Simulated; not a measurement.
**I started on a P site in zincblende BP, 64 atoms, charge +1**

All numbers come from an electronic-structure code (PAW, plane waves, no spin–orbit coupling) at the single k point (¼, ¼, ¼) without its symmetry partners. The atoms were relaxed with PBEsol in a fixed cell; other functionals are single points on those atoms unless said otherwise. The valence top and gap of the host come from its small cell on a dense mesh, with the band extrema sought between the mesh points, lined up by the mean potential, PBEsol gap 1.11 eV, r²SCAN gap 1.39 eV. The charge correction uses an assumed dielectric constant of 11.0.

Cell: a = 9.040 Å, b = 9.040 Å, c = 9.040 Å, α = 90.00°, β = 90.00°, γ = 90.00°.

Nearest atoms after relaxation, from the placed atom (for vacancies from the middle of the vacant sites): B at 2.25 Å, B at 2.26 Å, B at 2.26 Å, B at 2.26 Å, P at 3.20 Å, P at 3.20 Å, P at 3.20 Å, P at 3.26 Å.

Chemical potentials μ are those of reference phases of the elements at zero temperature by the same functional (the usual solids, diamond for C, grey Sn, and the molecules H2, N2, O2, F2, Cl2, Br2 and S8).

```tsv
functional	E(defect) − E(host) − Σ nμ + q·E_VBM (eV)	monopole (eV)	alignment (eV)	formation energy at E_F = VBM (eV)	moment (μB)	wall time, shared host
PBEsol	4.92	0.21	0.21	5.34	1.0	38 s on 8 threads of Platinum 8488C (relaxation)
```

(1) Estimate the formation energy and moment that r²SCAN gives on these atoms.

(2) How does the monopole term follow by hand for this cubic cell?

r²SCAN one-electron levels near the gap (the ten most localised at most), from the host's valence top, not corrected for the charge's images:

```csv
level (eV),spin,filling,atoms sharing it,element of the atom with most weight
1.32,up,1.00,24.6,spread
1.64,down,0.00,36.6,spread
```

The charge may sit partly in a band of the host, at the cell's one k point and not at the band edge; then the formation energy is too high and the charge correction doesn't apply as it stands.

All elements are taken at their own reference at once; growth conditions shift these energies, within the limits that competing phases set.

One k point and a cell of this size can leave errors of several tenths of an eV in such numbers.

Results:

(1) 6.00 eV at E_F = VBM (5.58 eV before the monopole term 0.21 eV and the alignment 0.21 eV), moment 1.0 μB.

(2) q²·α·e²/(4πε₀)/(2εL) with the Madelung constant α = 2.837 and e²/4πε₀ = 14.40 eV·Å: 1 × 2.837 × 14.40 / (2 × 11.0 × 9.040) = 0.21 eV.

Hardware for the timed run behind this: one NVIDIA GB300 GPU, with 8 threads of Arm Neoverse V2. The machine was shared, and the program was a development build.
